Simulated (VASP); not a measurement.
# A VASP study of SiC (Moissanite) (PBE + D3(BJ)): structure first, properties next, part 3 of 4

Wanted: the relaxed cell of SiC (Moissanite) and its properties. The start is a cell from a database of measured crystal structures.

VASP 6.6.1; PBE with D3(BJ); plane waves and PAW (Si, C).

So far, gap on the k-mesh (eV): step 2 (full relaxation (PBE + D3(BJ))) 2.42. The relaxed cell has a = 3.070, c = 5.038 Å (conventional setting).

## 5. Density of states (PBE + D3(BJ))

Here the states are counted by energy and projected on the atoms. The mesh is finer than in the run before.

INCAR

```
SYSTEM = SiC
PREC = Accurate
ENCUT = 520
EDIFF = 1E-06
NELM = 100
ISMEAR = -5
SIGMA = 0.05
LREAL = .FALSE.
ALGO = Normal
GGA = PE
IVDW = 12
NBANDS = 22
LORBIT = 11
LWAVE = .FALSE.
LCHARG = .FALSE.
KPAR = 4
NEDOS = 2001
```

POSCAR

```
SiC
1.0
    3.0698443161      0.0000000000      0.0000000000
   -1.5349221581      2.6585631634      0.0000000000
    0.0000000000      0.0000000000      5.0377842446
Si C
2 2
Direct
    0.3333333333      0.6666666667      0.0046024370
    0.6666666667      0.3333333333      0.5046024370
    0.3333333333      0.6666666667      0.3803975630
    0.6666666667      0.3333333333      0.8803975630
```

KPOINTS

```
Automatic mesh
0
Gamma
15 15 8
0 0 0
```

PAW data sets: Si and C (PBE family, release 64).

Run with:

```console
$ mpirun -np 4 vasp_std
```

The program printed:

```text
[... set-up lines as in an earlier step ...]
 entering main loop
       N       E                     dE             d eps       ncg     rms          rms(c)
DAV:   1     0.202505824562E+02    0.20251E+02   -0.67015E+03  5940   0.651E+02
DAV:   2    -0.318566790084E+02   -0.52107E+02   -0.48825E+02  7702   0.134E+02
DAV:   3    -0.338471863893E+02   -0.19905E+01   -0.19736E+01  7532   0.214E+01
DAV:   4    -0.338573258340E+02   -0.10139E-01   -0.10138E-01  6970   0.188E+00
DAV:   5    -0.338573860577E+02   -0.60224E-04   -0.60223E-04  7560   0.139E-01    0.126E+01
DAV:   6    -0.301931058024E+02    0.36643E+01   -0.39579E+00  6768   0.114E+01    0.558E+00
DAV:   7    -0.301141840863E+02    0.78922E-01   -0.92015E-01  7526   0.469E+00    0.252E+00
DAV:   8    -0.300975782115E+02    0.16606E-01   -0.28882E-02  6776   0.942E-01    0.598E-01
DAV:   9    -0.300967790116E+02    0.79920E-03   -0.42161E-03  7458   0.379E-01    0.115E-01
DAV:  10    -0.300970895709E+02   -0.31056E-03   -0.85862E-04  6652   0.133E-01    0.542E-02
DAV:  11    -0.300971097353E+02   -0.20164E-04   -0.40549E-05  7404   0.371E-02    0.192E-02
DAV:  12    -0.300971102816E+02   -0.54628E-06   -0.71748E-06  7202   0.133E-02
   1 F= -.31307507E+02 E0= -.31307507E+02  d E =0.000000E+00
```

The job ended after 19 s (4 MPI ranks of Intel Xeon Platinum 8175M at 2.50GHz (Skylake/Cascade Lake), shared host; peak memory 0.93 GiB; 75 s of CPU time).

From OUTCAR (step 5):

```text
   k-points           NKPTS =    135   k-points in BZ     NKDIM =    135   number of bands    NBANDS=     22

   NELECT =      16.0000    total number of electrons

 E-fermi :   8.3450

 k-point     1 :       0.0000    0.0000    0.0000
  band No.  band energies     occupation
    ...
      4       7.0088      2.00000
      5       7.0088      2.00000
      6       8.2156      2.00000
      7       8.3290      2.00000
      8       8.3290      2.00000
      9      13.1820      0.00000
     10      14.6025      0.00000
     11      15.0293      0.00000
     12      15.0293      0.00000
     13      16.1259      0.00000
    ...

 Edisp (eV)   -1.21040

  Total      -0.00011    -0.00011    -0.00103     0.00000     0.00000     0.00000
  in kB      -0.00422    -0.00422    -0.04004     0.00000     0.00000     0.00000
  external pressure =       -0.02 kB  Pullay stress =        0.00 kB

 POSITION                                       TOTAL-FORCE (eV/Angst)
 -----------------------------------------------------------------------------------
     -0.00000      1.77238      0.02319         0.000000     -0.000000      0.000261
      1.53492      0.88619      2.54208        -0.000000     -0.000000      0.000261
     -0.00000      1.77238      1.91636        -0.000000     -0.000000     -0.000261
      1.53492      0.88619      4.43525         0.000000      0.000000     -0.000261
 -----------------------------------------------------------------------------------
    total drift:                               -0.000000     -0.000000     -0.000482

  FREE ENERGIE OF THE ION-ELECTRON SYSTEM (eV)
  ---------------------------------------------------
  free  energy   TOTEN  =       -31.3075069830 eV

  energy  without entropy=      -31.3075069830  energy(sigma->0) =      -31.30750698

[... 8 parts as in an earlier step ...]

[... 8 further parts left out ...]
```

This step gave:

- irreducible k-points: 135
- Fermi energy: 8.345 eV
- pressure: -0.001616 GPa
- least direct gap at k: 0.4667, 0, 0
- gap on the k-mesh: 2.263 eV
- least direct gap on the k-mesh: 3.995 eV

The density of states has structure finer than the step of the table below, so its rows give means over 1 eV, whole bins alone (the curve runs from -12.0 to 9.12 eV). Peaks (eV: height): total -10.7: 2.20, -1.8: 3.27, 7.1: 3.17, 8.7: 2.47; C p -7.4: 0.314, -1.8: 1.20, 8.7: 0.362; Si p -1.8: 0.557, 7.1: 0.561, 7.5: 0.462, 8.7: 0.426; Si s -7.4: 0.454, 7.1: 0.246, 8.7: 0.160; C s -10.7: 0.892, 7.1: 0.219.

States under -12.0 eV and over 9.1 eV are left out. Density of states against energy, zero at the valence-band top; means over each step; values in states/eV/cell:

```
energy (eV)    total      C p     Si p     Si s      C s
        -11     1.27   0.0110    0.131   0.0725    0.500
        -10   0.0598   2.5e-4  0.00703   9.2e-4   0.0259
         -9  0.00677  0.00111   7.5e-4  0.00109   1.7e-4
         -8     1.03    0.178   0.0658    0.257   0.0319
         -7     1.18    0.208   0.0925    0.248   0.0746
         -6     1.10    0.217    0.138    0.122   0.0785
         -5     1.27    0.293    0.189   0.0919   0.0573
         -4     1.48    0.391    0.241   0.0687   0.0457
         -3     2.01    0.615    0.348   0.0542   0.0326
         -2     2.50    0.892    0.416   0.0339   0.0222
         -1     1.25    0.510    0.166  0.00599  0.00528
          0    0.190   0.0876   0.0155   1.5e-4   3.1e-4
          1        0        0        0        0        0
          2  0.00437   2.1e-4   4.9e-4        0        0
          3    0.442   0.0230   0.0416   0.0275   0.0206
          4     1.31   0.0998    0.134   0.0726   0.0650
          5     1.40    0.117    0.169   0.0984   0.0718
          6     1.44    0.130    0.179    0.146   0.0539
          7     2.23    0.212    0.361    0.178    0.112
          8     1.91    0.231    0.340    0.127   0.0966
```

The gap on this mesh is 2.26 eV. In the top eV of the valence band the largest shares in the PAW spheres are C p 44 % and Si p 10 %. The rest lies in smaller channels or between the spheres.

## 6. Independent-particle dielectric function (PBE + D3(BJ))

LOPTICS sums transitions from filled to empty bands. NBANDS is raised for it.

INCAR

```
SYSTEM = SiC
PREC = Accurate
ENCUT = 520
EDIFF = 1E-06
NELM = 100
ISMEAR = 0
SIGMA = 0.05
LREAL = .FALSE.
ALGO = Normal
GGA = PE
IVDW = 12
NBANDS = 40
LORBIT = 11
LWAVE = .FALSE.
LCHARG = .FALSE.
KPAR = 4
LOPTICS = .TRUE.
NEDOS = 1500
CSHIFT = 0.1
```

POSCAR is that of step 5.

KPOINTS is that of step 5.

Run with:

```console
$ mpirun -np 4 vasp_std
```

The program printed:

```text
[... set-up lines as in an earlier step ...]
 entering main loop
       N       E                     dE             d eps       ncg     rms          rms(c)
DAV:   1     0.264265937127E+02    0.26427E+02   -0.57346E+03 10800   0.358E+02
DAV:   2    -0.322547140411E+02   -0.58681E+02   -0.55328E+02 13552   0.988E+01
DAV:   3    -0.338530092732E+02   -0.15983E+01   -0.15801E+01 13336   0.128E+01
DAV:   4    -0.338573753226E+02   -0.43660E-02   -0.43657E-02 12432   0.771E-01
DAV:   5    -0.338573865357E+02   -0.11213E-04   -0.11213E-04 13240   0.394E-02    0.126E+01
DAV:   6    -0.302045859832E+02    0.36528E+01   -0.49460E-01 11928   0.629E+00    0.509E+00
DAV:   7    -0.301121026910E+02    0.92483E-01   -0.60910E-01 13648   0.252E+00    0.269E+00
DAV:   8    -0.300976480109E+02    0.14455E-01   -0.16799E-02 12192   0.541E-01    0.248E-01
DAV:   9    -0.300968162274E+02    0.83178E-03   -0.85243E-04 12424   0.161E-01    0.121E-01
DAV:  10    -0.300970924955E+02   -0.27627E-03   -0.37079E-04 12136   0.602E-02    0.473E-02
DAV:  11    -0.300971099236E+02   -0.17428E-04   -0.11267E-05 13384   0.135E-02    0.149E-02
DAV:  12    -0.300971105650E+02   -0.64147E-06   -0.10081E-06 12160   0.380E-03
   1 F= -.31307507E+02 E0= -.31307507E+02  d E =-.254080E-13
 optical routines
 imaginary and real dielectric function
 recalculating local potential from charge density
 direction            1
 direction            2
 direction            3
```

The job ended after 32 s (4 MPI ranks; peak memory 1.4 GiB; 2.1 min of CPU time).

Parts of OUTCAR (step 6):

```text
   k-points           NKPTS =    135   k-points in BZ     NKDIM =    135   number of bands    NBANDS=     40

   NELECT =      16.0000    total number of electrons

 E-fermi :   8.5577

 k-point     1 :       0.0000    0.0000    0.0000
  band No.  band energies     occupation
    ...
      4       7.0088      2.00000
      5       7.0088      2.00000
      6       8.2156      2.00000
      7       8.3290      2.00000
      8       8.3290      2.00000
      9      13.1820      0.00000
     10      14.6026      0.00000
     11      15.0293      0.00000
     12      15.0293      0.00000
     13      16.1259      0.00000
    ...

 Edisp (eV)   -1.21040

  Total       0.00008     0.00008    -0.00136    -0.00000     0.00000     0.00000
  in kB       0.00308     0.00308    -0.05318    -0.00000     0.00000     0.00000
  external pressure =       -0.02 kB  Pullay stress =        0.00 kB

 POSITION                                       TOTAL-FORCE (eV/Angst)
 -----------------------------------------------------------------------------------
     -0.00000      1.77238      0.02319        -0.000000     -0.000000      0.000159
      1.53492      0.88619      2.54208         0.000000      0.000000      0.000159
     -0.00000      1.77238      1.91636        -0.000000      0.000000     -0.000159
      1.53492      0.88619      4.43525         0.000000     -0.000000     -0.000159
 -----------------------------------------------------------------------------------
    total drift:                               -0.000000     -0.000000     -0.000149

  FREE ENERGIE OF THE ION-ELECTRON SYSTEM (eV)
  ---------------------------------------------------
  free  energy   TOTEN  =       -31.3075072664 eV

  energy  without entropy=      -31.3075072664  energy(sigma->0) =      -31.30750727

 plasma frequency squared (from intraband transitions) (eV^2)
  --------------------------------------------------------------------------------------
       0.000      -0.000      -0.000
      -0.000       0.000      -0.000
      -0.000      -0.000       0.000

[... 10 parts as in an earlier step ...]

[... 6 further parts left out ...]
```

These are independent-particle spectra without excitons or local fields, and fine structure depends on the mesh and on CSHIFT.

Numbers from this step:

```yaml
bands: 40
fermi_energy: 8.558 eV
pressure: -0.001567 GPa
```

The imaginary dielectric function has structure finer than the step of the table below, so its rows give means over 1 eV, whole bins alone (the curve runs from 0 to 25.0 eV). Peaks (eV: height): xx 6.9: 22.8, 7.9: 13.4; zz 5.9: 16.3, 6.5: 20.8, 7.6: 16.9.

The imaginary dielectric function by photon energy; means over each step:

```
photon energy (eV)      xx      zz
                 1  0.0241  0.0278
                 2  0.0560  0.0655
                 3   0.112   0.136
                 4   0.279   0.371
                 5    2.41    5.08
                 6    12.9    14.9
                 7    16.4    13.5
                 8    12.2    14.3
                 9    10.2    9.34
                10    6.33    5.30
                11    3.83    3.94
                12    3.02    2.74
                13    2.10    2.01
                14    1.52    1.56
                15    1.14   0.932
                16   0.838   0.793
                17   0.593   0.598
                18   0.455   0.491
                19   0.375   0.382
                20   0.253   0.338
                21   0.226   0.294
                22   0.208   0.237
                23   0.222   0.203
                24   0.239   0.197
```

The real dielectric function by photon energy:

```
photon energy (eV)       xx       zz
               0.0     7.13     7.48
               0.5     7.16     7.51
               1.0     7.24     7.62
               1.5     7.40     7.79
               2.0     7.63     8.06
               2.5     7.95     8.45
               3.0     8.41     9.00
               3.5     9.07     9.80
               4.0     10.1     11.1
               4.5     11.8     13.5
               5.0     14.3     17.5
               5.5     17.1     17.1
               6.0     16.9     10.1
               6.5     10.4     6.96
               7.0    -1.37     1.46
               7.5     2.54     6.64
               8.0   -0.527    -1.76
               8.5    -1.13    -3.43
               9.0    -4.15    -4.97
               9.5    -4.71    -5.35
              10.0    -4.40    -3.68
              10.5    -4.72    -4.20
              11.0    -3.26    -3.22
              11.5    -2.99    -3.32
              12.0    -2.94    -2.92
              12.5    -2.86    -2.60
              13.0    -2.71    -2.60
              13.5    -2.28    -2.07
              14.0    -2.04    -2.29
              14.5    -1.81    -1.93
              15.0    -1.69    -1.54
              15.5    -1.52    -1.37
              16.0    -1.26    -1.23
              16.5    -1.19    -1.09
              17.0    -1.09   -0.879
              17.5   -0.844   -0.794
              18.0   -0.745   -0.723
              18.5   -0.609   -0.602
              19.0   -0.541   -0.452
              19.5   -0.460   -0.388
              20.0   -0.345   -0.312
              20.5   -0.221   -0.232
              21.0   -0.147   -0.190
              21.5  -0.0915   -0.157
              22.0  0.00523  -0.0473
              22.5   0.0472  -0.0189
              23.0   0.0927   0.0446
              23.5    0.142    0.108
              24.0    0.168    0.117
              24.5    0.172    0.148
```

The mean of ε2 over directions passes 5 % of its top at 4.68 eV, against a least direct gap of 3.99 eV on this mesh, so the first direct transitions are weak, forbidden or few. The indirect gap (2.26 eV in the band run) doesn't show, since phonons are left out.

(Part 3 of 4 ends here.)

[Lines on the potential files, build, host, timing and source positions are cut from VASP's logs without a mark.]

[Logs are printed without paths, hosts, clocks, repeated set-up lines and the standing remarks that a program may print on its own settings, such as how far it seeks lower states.]

[Hosts, paths, dates, database ids (printed as entryN), source tags and the programs' standing remarks are cut or masked in the printed files.]

[A measured line is paired with the nearest computed mode of its activity, which favours agreement.]

[In band tables of VASP the shares of atoms and orbitals are scaled to a sum of 1 inside the atoms' spheres.]
